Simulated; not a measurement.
All numbers below come from DFT PBE, scalar-relativistic, plane waves, PAW. All cells share a 420 eV cutoff and Γ-centred k meshes spaced at most about 0.3 Å⁻¹ (about 0.25 or finer for metals, 2π included). No spin polarisation.

Each guess is relaxed in cell and atoms at zero pressure, on a coarse mesh first where it starts far from rest and then on a converged one. The steps can't lower the symmetry of the start, but it can rise. Energies are static (0 K, no zero-point motion).

Two unrelaxed guesses for AlB2Ru2:

Guess 1.

Space group P-6m2 (No. 187). a = 3.373 Å, b = 3.373 Å, c = 6.673 Å, α = 90.00°, β = 90.00°, γ = 120.00°
```
atom  site  symmetry       x       y       z
  Al    1e      -6m2  0.6667  0.3333  0.0000
   B    1f      -6m2  0.6667  0.3333  0.5000
   B    1c      -6m2  0.3333  0.6667  0.0000
  Ru    2g       3m. 0.0000  0.0000  0.7037
```

Guess 2.

Space group I4/mmm (No. 139). a = 3.574 Å, b = 3.574 Å, c = 8.948 Å, α = 90.00°, β = 90.00°, γ = 90.00°
```tsv
atom	site	symmetry	x	y	z
Al	2a	4/mmm	0.0000	0.0000	0.0000
B	4e	4mm	0.5000	0.5000	0.1204
Ru	4d	-4m2	0.0000	0.5000	0.2500
```

**Question.** Do they relax into the same structure? If not, which is lower?

**Answer.** No. Guess 2 ends lower, by 0.43 eV/atom. Guess 1: P-6m2 at 13.1 Å³/atom → P-6m2 at 11.6 Å³/atom; Guess 2: I4/mmm at 11.4 Å³/atom → I4/mmm at 11.5 Å³/atom. Counting B atoms around Al and Ru (those within 1.25 times the shortest such distance or 1.15 times the sum of covalent radii, 1.27 where that leaves under three; a plus sign parts nearer from farther groups; the shortest distance is added where it exceeds 1.18 times the sum of covalent radii), the end of guess 1 has Al 3, Ru 6 and the end of guess 2 has Al 8+2 from 2.8 Å, Ru 4. The end of guess 2 holds B–B pairs (shortest 1.75 Å); in the end of guess 1 the shortest B–B distance is 3.36 Å. End of guess 1. Conventional cell: a = 3.543 Å, c = 5.327 Å. Al is surrounded by 3 B at 2.05 Å, 6 Ru at 2.48 Å and 2 B at 2.66 Å; B on its first site is surrounded by 6 Ru at 2.40 Å and 2 Al at 2.66 Å; around Ru lie 6 B at 2.40–2.48 Å, 3 Al at 2.48 Å, 1 Ru at 2.52 Å and 1 Ru at 2.81 Å; 1 more site not described. End of guess 2. Conventional cell: a = 3.771 Å, c = 8.074 Å. Al is surrounded by 8 Ru at 2.76 Å, 8 B at 2.81 Å and 2 B at 3.16 Å; B has 1 B at 1.75 Å, 4 Ru at 2.21 Å, 4 Al at 2.81 Å and 1 Al at 3.16 Å; Ru has 4 B at 2.21 Å, 4 Ru at 2.67 Å and 4 Al at 2.76 Å.

Ends held by symmetry can be saddle points.
